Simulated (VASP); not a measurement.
# H2O on the (1 1 1) face of CdTe, part 3 of 10

Does H2O stick to the (1 1 1) face of CdTe, and does it stay whole? The molecule starts over a bridge site, upright. The start is a cell from a database of measured crystal structures.

VASP 6.6.1, plane waves and PAW; the level of theory is named at each step.

So far. Step 2 (Relaxing the slab): The run ended after 9 ionic steps, 0.413 eV below its first step, once the forces on the free atoms met EDIFFG = -0.03. Step 3 (Vacuum level and density of states): The vacuum levels are read from the flat parts of the potential; the two faces differ by 2.67 eV, the step that the slab's dipole of -1.051 e·Å makes.

The database entry behind the starting cell differs from later determinations by our own check (an axis about 1.1 % short against later determinations), so it need not match the best structure at ambient conditions.

## Step 4: The free molecule

This step: PBE with D3(BJ); plane waves and PAW (O, H) (VASP 6.6.1).

System of this step: H2O. The cell holds 3 atoms: 1 O and 2 H. Its edges and angles: a = 12.000 Å, b = 12.500 Å, c = 14.000 Å, α = 90.0°, β = 90.0°, γ = 90.0°. Vacuum lies along a, b and c.

The adsorption energy needs the molecule on its own, relaxed in a large box with the same cutoff and functional.

INCAR

```
SYSTEM = H2O
PREC = Normal
ENCUT = 400
EDIFF = 1E-05
NELM = 120
ISMEAR = 0
SIGMA = 0.01
LREAL = Auto
ALGO = Fast
GGA = PE
IVDW = 12
NBANDS = 10
LORBIT = 11
LWAVE = .FALSE.
LCHARG = .FALSE.
NCORE = 4
IBRION = 2
NSW = 40
ISIF = 2
EDIFFG = -0.03
POTIM = 0.4
MAXMIX = 40
ISYM = 0
```

POSCAR

```
H2O
1.0
   12.0000000000      0.0000000000      0.0000000000
    0.0000000000     12.5000000000      0.0000000000
    0.0000000000      0.0000000000     14.0000000000
O H
1 2
Direct
    0.5104433000      0.4779234200      0.4999964200
    0.4895567000      0.5220765800      0.4440678600
    0.4895567000      0.5220765800      0.5559321400
```

KPOINTS

```
Automatic mesh
0
Gamma
1 1 1
0 0 0
```

PAW data sets: O and H (PBE family, release 64).

Launch:

```sh
$ mpirun -np 4 vasp_gam
```

Output:

```text
[banner, memory and clock lines left out]
running    4 mpi-ranks, on    1 nodes
 distrk:  each k-point on    4 cores,    1 groups
 distr:  one band on    4 cores,    1 groups

 POSCAR found type information on POSCAR O H
 POSCAR found :  2 types and       3 ions
|                                                                             |
|               ----> ADVICE to this user running VASP <----                  |
|                                                                             |
|     You have a (more or less) 'small supercell' and for smaller cells       |
|     it is recommended to use the reciprocal-space projection scheme!        |
|     The real-space optimization is not efficient for small cells and it     |
|     is also less accurate ...                                               |
|     Therefore, set LREAL=.FALSE. in the INCAR file.                         |
|                                                                             |

 LDA part: xc-table for (Slater+PW92), standard interpolation
 POSCAR, INCAR and KPOINTS ok, starting setup
 FFT: planning ... GRIDC
 FFT: planning ... GRID_SOFT
 FFT: planning ... GRID
 WAVECAR not read
 entering main loop
       N       E                     dE             d eps       ncg     rms          rms(c)
DAV:   1     0.777202994923E+02    0.77720E+02   -0.15214E+03    28   0.291E+02
DAV:   2     0.236064498668E+02   -0.54114E+02   -0.53928E+02    38   0.564E+01
DAV:   3    -0.134151140079E+02   -0.37022E+02   -0.37000E+02    30   0.698E+01
DAV:   4    -0.161345965040E+02   -0.27195E+01   -0.27189E+01    20   0.240E+01
DAV:   5    -0.161579822720E+02   -0.23386E-01   -0.23386E-01    38   0.284E+00    0.771E+00
RMM:   6    -0.143093535824E+02    0.18486E+01   -0.59260E+00    20   0.149E+01    0.301E+00
RMM:   7    -0.142437935219E+02    0.65560E-01   -0.75756E-01    20   0.450E+00    0.206E+00
RMM:   8    -0.141830503426E+02    0.60743E-01   -0.13140E-01    20   0.245E+00    0.206E-01
RMM:   9    -0.141874990391E+02   -0.44487E-02   -0.51247E-02    21   0.908E-01    0.191E-01
RMM:  10    -0.141949014752E+02   -0.74024E-02   -0.56876E-03    20   0.467E-01    0.919E-02
RMM:  11    -0.141986414486E+02   -0.37400E-02   -0.33636E-03    20   0.366E-01    0.125E-01
RMM:  12    -0.142066565334E+02   -0.80151E-02   -0.25848E-02    20   0.842E-01    0.269E-01
RMM:  13    -0.142062694024E+02    0.38713E-03   -0.34780E-03    20   0.359E-01    0.156E-01
RMM:  14    -0.142065604155E+02   -0.29101E-03   -0.38630E-03    20   0.385E-01    0.353E-02
RMM:  15    -0.142077332751E+02   -0.11729E-02   -0.13356E-03    20   0.213E-01    0.479E-02
RMM:  16    -0.142081039435E+02   -0.37067E-03   -0.24479E-04    19   0.909E-02    0.528E-02
RMM:  17    -0.142082944818E+02   -0.19054E-03   -0.38247E-04    20   0.123E-01    0.102E-02
RMM:  18    -0.142083293145E+02   -0.34833E-04   -0.50700E-05    20   0.442E-02    0.834E-03
RMM:  19    -0.142083787174E+02   -0.49403E-04   -0.55410E-06    16   0.149E-02    0.187E-03
RMM:  20    -0.142083994077E+02   -0.20690E-04   -0.30142E-06    16   0.103E-02    0.557E-03
RMM:  21    -0.142084112845E+02   -0.11877E-04   -0.72449E-07    15   0.545E-03    0.361E-03
RMM:  22    -0.142084137921E+02   -0.25077E-05   -0.34890E-06    16   0.117E-02
   1 F= -.14218223E+02 E0= -.14218223E+02  d E =-.142182E+02
 curvature:   0.00 expect dE= 0.000E+00 dE for cont linesearch  0.000E+00
 trial: gam= 0.00000 g(F)=  0.790E-01 g(S)=  0.000E+00 ort = 0.000E+00 (trialstep = 0.100E+01)
 search vector abs. value=  0.790E-01
 bond charge predicted
       N       E                     dE             d eps       ncg     rms          rms(c)
DAV:   1    -0.141772758196E+02    0.31135E-01   -0.87827E+00    20   0.244E+01    0.108E+00
RMM:   2    -0.141641899537E+02    0.13086E-01   -0.11863E-01    20   0.272E+00    0.723E-01
RMM:   3    -0.141581264899E+02    0.60635E-02   -0.11172E-02    20   0.894E-01    0.581E-01
RMM:   4    -0.141580824643E+02    0.44026E-04   -0.31963E-03    20   0.382E-01    0.506E-01
RMM:   5    -0.141605734153E+02   -0.24910E-02   -0.21727E-02    20   0.858E-01    0.161E-01
RMM:   6    -0.141619297233E+02   -0.13563E-02   -0.21143E-03    20   0.266E-01    0.162E-01
RMM:   7    -0.141624623306E+02   -0.53261E-03   -0.44655E-03    20   0.372E-01    0.259E-02
RMM:   8    -0.141628211332E+02   -0.35880E-03   -0.13352E-03    22   0.187E-01    0.515E-02
RMM:   9    -0.141628151946E+02    0.59387E-05   -0.21977E-04    20   0.880E-02    0.164E-02
RMM:  10    -0.141628567871E+02   -0.41593E-04   -0.22886E-05    18   0.299E-02    0.117E-02
RMM:  11    -0.141628793972E+02   -0.22610E-04   -0.43185E-05    19   0.355E-02    0.263E-03
RMM:  12    -0.141628935063E+02   -0.14109E-04   -0.53536E-06    16   0.153E-02    0.260E-03
RMM:  13    -0.141629008238E+02   -0.73175E-05   -0.26999E-06    16   0.988E-03
   2 F= -.14172708E+02 E0= -.14172708E+02  d E =0.455152E-01
[...]
3 F= -.14231747E+02 E0= -.14231747E+02  d E =-.135239E-01
[...]
4 F= -.14231742E+02 E0= -.14231742E+02  d E =-.135192E-01
[...]
5 F= -.14232235E+02 E0= -.14232235E+02  d E =-.493104E-03
 trial-energy change:   -0.000493  1 .order   -0.000496   -0.000655   -0.000338
 step:   1.7913(harm=  1.7913)  dis= 0.00558  next Energy=   -14.232419 (dE=-0.677E-03)
 bond charge predicted
       N       E                     dE             d eps       ncg     rms          rms(c)
DAV:   1    -0.142225925977E+02   -0.16958E-03   -0.28661E-02    38   0.147E+00    0.345E-02
RMM:   2    -0.142226106132E+02   -0.18016E-04   -0.24190E-04    20   0.113E-01    0.227E-02
RMM:   3    -0.142226052807E+02    0.53325E-05   -0.21172E-05    18   0.353E-02
   6 F= -.14232414E+02 E0= -.14232414E+02  d E =-.671798E-03
 curvature:  -0.89 expect dE=-0.372E-04 dE for cont linesearch -0.917E-07
 trial: gam= 0.04300 g(F)=  0.420E-04 g(S)=  0.000E+00 ort =-0.880E-05 (trialstep = 0.105E+01)
 search vector abs. value=  0.426E-04
 reached required accuracy - stopping structural energy minimisation
```

Elapsed: 17 s, on 4 MPI ranks of Intel Xeon 6975P-C (Granite Rapids), shared host; peak memory 1 GiB; 67 s of CPU time.

From OUTCAR (step 4):

```text
 Found      1 irreducible k-points:

   k-points           NKPTS =      1   k-points in BZ     NKDIM =      1   number of bands    NBANDS=     10

   dimension x,y,z NGX =    60 NGY =   64 NGZ =   70
   dimension x,y,z NGXF=   120 NGYF=  128 NGZF=  140

   ENCUT  =  400.0 eV  29.40 Ry    5.42 a.u.  19.57 20.38 22.83*2*pi/ulx,y,z

   NELECT =       8.0000    total number of electrons

 Edisp (eV)   -0.00981

 E-fermi :  -7.1038

 k-point     1 :       0.0000    0.0000    0.0000
  band No.  band energies     occupation
      1     -25.2556      2.00000
      2     -13.0486      2.00000
      3      -9.2318      2.00000
      4      -7.1656      2.00000
      5      -0.9666      0.00000
      6       0.1843      0.00000
      7       0.3849      0.00000
      8       0.7478      0.00000
      9       0.7614      0.00000
    ...

 Edisp (eV)   -0.00981

  Total      -0.83535    -0.77694    -0.69194    -0.03679    -0.00338     0.00153
  in kB      -0.63732    -0.59276    -0.52791    -0.02807    -0.00258     0.00117
  external pressure =       -0.59 kB  Pullay stress =        0.00 kB

  energy-cutoff  :      400.00
  volume of cell :     2100.00
      direct lattice vectors                 reciprocal lattice vectors
    12.000000000  0.000000000  0.000000000     0.083333333  0.000000000  0.000000000
     0.000000000 12.500000000  0.000000000     0.000000000  0.080000000  0.000000000
     0.000000000  0.000000000 14.000000000     0.000000000  0.000000000  0.071428571

 POSITION                                       TOTAL-FORCE (eV/Angst)
 -----------------------------------------------------------------------------------
      6.12243      5.98002      6.99992        -0.010978      0.019044      0.006255
      5.87613      6.52296      6.23099         0.004473     -0.007280      0.008953
      5.87612      6.52298      7.76904         0.006506     -0.011763     -0.015209
 -----------------------------------------------------------------------------------
    total drift:                                0.002779     -0.003728     -0.000154

  FREE ENERGIE OF THE ION-ELECTRON SYSTEM (eV)
  ---------------------------------------------------
  free  energy   TOTEN  =       -14.2324140495 eV

  energy  without entropy=      -14.2324140495  energy(sigma->0) =      -14.23241405

 total charge
# of ion       s       p       d       tot
------------------------------------------
    1        1.592   3.615   0.000   5.207
    2        0.627   0.114   0.000   0.741
    3        0.627   0.114   0.000   0.741
--------------------------------------------------
tot          2.846   3.843   0.000   6.688

[... 1 part as in an earlier step ...]

[... 3 further parts left out ...]
```

Step by step:

```csv
step,energy less that of the first step (eV),largest force (eV/Å)
1,0.0000,0.8790
2,0.0455,2.2563
3,-0.0135,0.0832
4,-0.0135,0.0918
5,-0.0140,0.0500
6,-0.0142,0.0229
```

The atoms that moved most (Å):

```csv
atom,dx,dy,dz,length
H2,0.001,-0.003,0.014,0.014
H3,0.001,-0.003,-0.014,0.014
O1,-0.003,0.006,0.000,0.007
```

The relaxed structure:

```cif
data_structure
_symmetry_space_group_name_H-M 'P 1'
_symmetry_Int_Tables_number 1
_cell_length_a 12.0000
_cell_length_b 12.5000
_cell_length_c 14.0000
_cell_angle_alpha 90.000
_cell_angle_beta 90.000
_cell_angle_gamma 90.000
_cell_volume 2100.00
loop_
_atom_site_label
_atom_site_type_symbol
_atom_site_fract_x
_atom_site_fract_y
_atom_site_fract_z
_atom_site_occupancy
O1 O 0.51020 0.47840 0.49999 1
H2 H 0.48968 0.52184 0.44507 1
H3 H 0.48968 0.52184 0.55493 1
```

This step gave:

| Property | Result |
| --- | --- |
| electronic cycles | 57 |
| electrons | 8 |
| free energy (TOTEN) | -14.23 eV |
| gap between the highest filled and lowest empty level | 6.199 eV |

The run ended after 6 ionic steps, 0.014 eV below its first step, once the forces on the free atoms met EDIFFG = -0.03.

Energy at zero smearing: -14.23241 eV.

## Step 5: Relaxing the adsorbed molecule

This step: PBE with D3(BJ); plane waves and PAW (Te, Cd, O, H) (VASP 6.6.1).

System of this step: Cd8Te8H2O. The cell holds 19 atoms: 8 Te, 8 Cd, 1 O and 2 H. Its edges and angles: a = 9.065 Å, b = 9.065 Å, c = 24.192 Å, α = 90.0°, β = 90.0°, γ = 120.0°. It derives from CdTe. H2O (upright) over a bridge site of the (1 1 1) slab of CdTe, cut from the database cell. Vacuum lies along c.

The molecule is set on the slab as cut, not on the relaxed one, and relaxes with the free layers. ISYM = 0 lifts the symmetry, but a start on a mirror plane can still stay on it.

INCAR

```
SYSTEM = Cd8Te8H2O
PREC = Normal
ENCUT = 400
EDIFF = 1E-05
NELM = 120
ISMEAR = 0
SIGMA = 0.05
LREAL = Auto
ALGO = Fast
GGA = PE
IVDW = 12
NBANDS = 95
LORBIT = 11
LWAVE = .FALSE.
LCHARG = .FALSE.
NCORE = 4
IBRION = 2
NSW = 70
ISIF = 2
EDIFFG = -0.05
POTIM = 0.4
MAXMIX = 40
IDIPOL = 3
LDIPOL = .TRUE.
DIPOL = 0.5 0.5 0.464
ISYM = 0
```

POSCAR

```
Cd8Te8H2O
1.0
    9.0651089348      0.0000000000      0.0000000000
   -4.5325544674      7.8506146256      0.0000000000
    0.0000000000      0.0000000000     24.1921190319
Te Cd O H
8 8 1 2
Selective dynamics
Direct
    0.5000000000      0.0000000000      0.3364732100  F F F
    0.5000000000      0.5000000000      0.3364732100  F F F
    0.0000000000      0.0000000000      0.3364732100  F F F
    0.0000000000      0.5000000000      0.3364732100  F F F
    0.6666666700      0.8333333300      0.4894492800  T T T
    0.6666666700      0.3333333300      0.4894492800  T T T
    0.1666666700      0.8333333300      0.4894492800  T T T
    0.1666666700      0.3333333300      0.4894492800  T T T
    0.1666666700      0.8333333300      0.3747172300  F F F
    0.1666666700      0.3333333300      0.3747172300  F F F
    0.6666666700      0.8333333300      0.3747172300  F F F
    0.6666666700      0.3333333300      0.3747172300  F F F
    0.3333333300      0.6666666700      0.5276933000  T T T
    0.3333333300      0.1666666700      0.5276933000  T T T
    0.8333333300      0.6666666700      0.5276933000  T T T
    0.8333333300      0.1666666700      0.5276933000  T T T
    0.3258310600      0.8463645800      0.6311567400  T T T
    0.3333333300      0.9166666700      0.5987908300  T T T
    0.3333333300      0.9166666700      0.6635267900  T T T
```

KPOINTS

```
Automatic mesh
0
Gamma
2 2 1
0 0 0
```

Potentials, in the order of the species: Te, Cd, O and H (PBE family, release 64).

Launch:

```sh
$ mpirun -np 4 vasp_std
```

Output:

```text
[banner, memory and clock lines left out]
running    4 mpi-ranks, on    1 nodes
[...]
LDA part: xc-table for (Slater+PW92), standard interpolation
 POSCAR, INCAR and KPOINTS ok, starting setup
[...]
entering main loop
       N       E                     dE             d eps       ncg     rms          rms(c)
DAV:   1     0.113475419329E+04    0.11348E+04   -0.46488E+04   760   0.968E+02
DAV:   2     0.713892913901E+02   -0.10634E+04   -0.10283E+04   969   0.255E+02
DAV:   3    -0.496886566537E+02   -0.12108E+03   -0.12032E+03   856   0.922E+01
DAV:   4    -0.536023232762E+02   -0.39137E+01   -0.39066E+01   864   0.165E+01
[...]
RMM:  20    -0.478526302567E+02   -0.20590E-04   -0.18341E-06   328   0.323E-03    0.233E-03
RMM:  21    -0.478526472062E+02   -0.16949E-04   -0.83800E-07   213   0.231E-03    0.828E-04
RMM:  22    -0.478526555153E+02   -0.83091E-05   -0.77914E-07   258   0.253E-03
   1 F= -.51969736E+02 E0= -.51969419E+02  d E =-.519697E+02
[... from here on, the cycles between the ionic steps are left out ...]
   2 F= -.52079738E+02 E0= -.52078872E+02  d E =-.110002E+00
   6 F= -.52250032E+02 E0= -.52242003E+02  d E =-.169834E+00
  11 F= -.52343557E+02 E0= -.52335926E+02  d E =-.287851E-02
  16 F= -.52352647E+02 E0= -.52344994E+02  d E =-.418028E-02
  21 F= -.52368934E+02 E0= -.52361463E+02  d E =-.637496E-02
  26 F= -.52397992E+02 E0= -.52390946E+02  d E =-.279240E-01
  31 F= -.52414495E+02 E0= -.52407887E+02  d E =-.419652E-02
  36 F= -.52418135E+02 E0= -.52411523E+02  d E =-.991014E-03
  41 F= -.52424289E+02 E0= -.52417534E+02  d E =-.284708E-02
  46 F= -.52425252E+02 E0= -.52418489E+02  d E =-.606662E-03
  51 F= -.52435788E+02 E0= -.52429008E+02  d E =-.111433E-01
  56 F= -.52444071E+02 E0= -.52437236E+02  d E =-.891212E-03
  61 F= -.52450915E+02 E0= -.52444036E+02  d E =-.273250E-02
  66 F= -.52453673E+02 E0= -.52446742E+02  d E =-.808452E-03
  69 F= -.52459375E+02 E0= -.52452342E+02  d E =-.203541E-02
  70 F= -.52463136E+02 E0= -.52456058E+02  d E =-.579616E-02
[...]
opt :   1.0535  next Energy=   -52.462267 (dE=-0.493E-02)
```

Run time: 22 min. Hardware: 4 MPI ranks; peak memory 1.4 GiB.

Parts of OUTCAR (step 5):

```text
 Edisp (eV)   -4.00743

 dipolmoment           0.000000      0.000000     -1.244051 electrons x Angstroem

 k-point     1 :       0.0000    0.0000    0.0000
  band No.  band energies     occupation
    ...
     73      -2.5844      2.00000
     74      -2.5369      2.00000
     75      -1.6286      1.71199
     76      -1.6281      1.70474
     77      -1.5717      0.58328
     78      -1.0220      0.00000
     79      -0.9873      0.00000
     80      -0.8556      0.00000
     81      -0.4133      0.00000
     82      -0.0797      0.00000
    ...

 Edisp (eV)   -4.00884

  Total       6.81789     6.73265    -2.70512    -0.05917    -0.30063     0.10647
  in kB       6.34468     6.26536    -2.51737    -0.05507    -0.27976     0.09908
  external pressure =        3.36 kB  Pullay stress =        0.00 kB

 POSITION                                       TOTAL-FORCE (eV/Angst)
 -----------------------------------------------------------------------------------
      4.53255      0.00000      8.14000        -0.007753     -0.000582      0.160518
      2.26628      3.92531      8.14000        -0.009760     -0.015754      0.180513
      0.00000      0.00000      8.14000         0.003804      0.010308      0.218988
     -2.26628      3.92531      8.14000        -0.005591      0.018403      0.151435
      2.23155      6.49127     12.06771        -0.028704     -0.082858      0.027230
      4.54869      2.61031     12.07252        -0.023721      0.015314      0.088087
     -2.21385      6.56386     12.10869        -0.058593     -0.025867      0.020998
     -0.13224      2.69502     12.14445         0.058253      0.107898      0.002455
     -2.26628      6.54218      9.06520         0.025851     -0.035521     -0.227912
      0.00000      2.61687      9.06520        -0.019835      0.032974     -0.159131
      2.26628      6.54218      9.06520        -0.029163     -0.001490     -0.237933
      4.53255      2.61687      9.06520         0.024879      0.000150     -0.201230
      0.01441      5.26586     13.09529         0.031195      0.011542      0.023358
      2.17923      1.38732     12.60827         0.051921      0.026958     -0.018734
[...]
-----------------------------------------------------------------------------------
    total drift:                                0.016480      0.025502     -0.077379

  FREE ENERGIE OF THE ION-ELECTRON SYSTEM (eV)
  ---------------------------------------------------
  free  energy   TOTEN  =       -52.4631358283 eV

  energy  without entropy=      -52.4489801186  energy(sigma->0) =      -52.45605797

 vacuum level on the upper side and lower side of the slab         0.639         3.772

[... 3 parts as in an earlier step ...]

[... 11 further parts left out ...]
[key lines of the parts left out:]
E-fermi :  -1.5911
```

Relaxation path (22 of 70):

```csv
step,energy less that of the first step (eV),largest force (eV/Å)
1,0.0000,1.0104
4,-0.1706,1.6339
8,-0.3701,0.4501
11,-0.3738,0.1741
14,-0.3787,0.5173
17,-0.3879,0.3111
21,-0.3992,0.9685
24,-0.4071,0.5722
27,-0.4370,0.5312
31,-0.4448,0.2492
34,-0.4473,0.2355
37,-0.4506,0.1983
40,-0.4532,0.3017
44,-0.4548,0.1802
47,-0.4573,0.1408
50,-0.4651,0.2722
54,-0.4707,0.1726
57,-0.4763,0.1654
60,-0.4797,0.3443
63,-0.4831,0.2511
67,-0.4860,0.3082
70,-0.4934,0.2560
```

The atoms that moved most (Å):

```csv
atom,dx,dy,dz,length
H18,-0.319,-0.196,0.265,0.459
H19,0.245,-0.308,0.163,0.426
O17,0.264,0.249,0.005,0.363
Te8,-0.132,0.078,0.304,0.340
Cd13,0.014,0.032,0.329,0.331
Te7,0.052,0.022,0.268,0.274
Te5,-0.035,-0.051,0.227,0.235
Te6,0.016,-0.007,0.232,0.232
```

Final coordinates:

```
Te Cd O H
1.0
     9.06511    0.00000    0.00000
    -4.53255    7.85062    0.00000
     0.00000    0.00000   24.19212
Te Cd O H
8 8 1 2
Cartesian
  4.5326 0.0000 8.1400
  2.2663 3.9253 8.1400
  0.0000 0.0000 8.1400
  -2.2663 3.9253 8.1400
  2.2315 6.4913 12.0677
  4.5487 2.6103 12.0725
  -2.2138 6.5639 12.1087
  -0.1322 2.6950 12.1445
  -2.2663 6.5422 9.0652
  0.0000 2.6169 9.0652
  2.2663 6.5422 9.0652
  4.5326 2.6169 9.0652
  0.0144 5.2659 13.0953
  2.1792 1.3873 12.6083
  4.5496 5.2550 12.7327
  6.7704 1.2198 12.8536
  -0.6183 6.8938 15.2743
  -1.4525 7.0004 14.7509
  -0.8878 6.8884 16.2153
```

The run used up its steps with a largest force of 0.26 eV/Å at its last finished step, so it is continued.

(Part 3 of 10 ends here.)

[Lines on the potential files, build, host, timing and source positions are cut from VASP's logs without a mark.]

[Logs are printed without paths, hosts, clocks, repeated set-up lines and the standing remarks that a program may print on its own settings, such as how far it seeks lower states.]

[Hosts, paths, dates, database ids (printed as entryN), source tags and the programs' standing remarks are cut or masked in the printed files.]

[Runs that stopped without an error message from VASP are left out.]

[In band tables of VASP the shares of atoms and orbitals are scaled to a sum of 1 inside the atoms' spheres.]
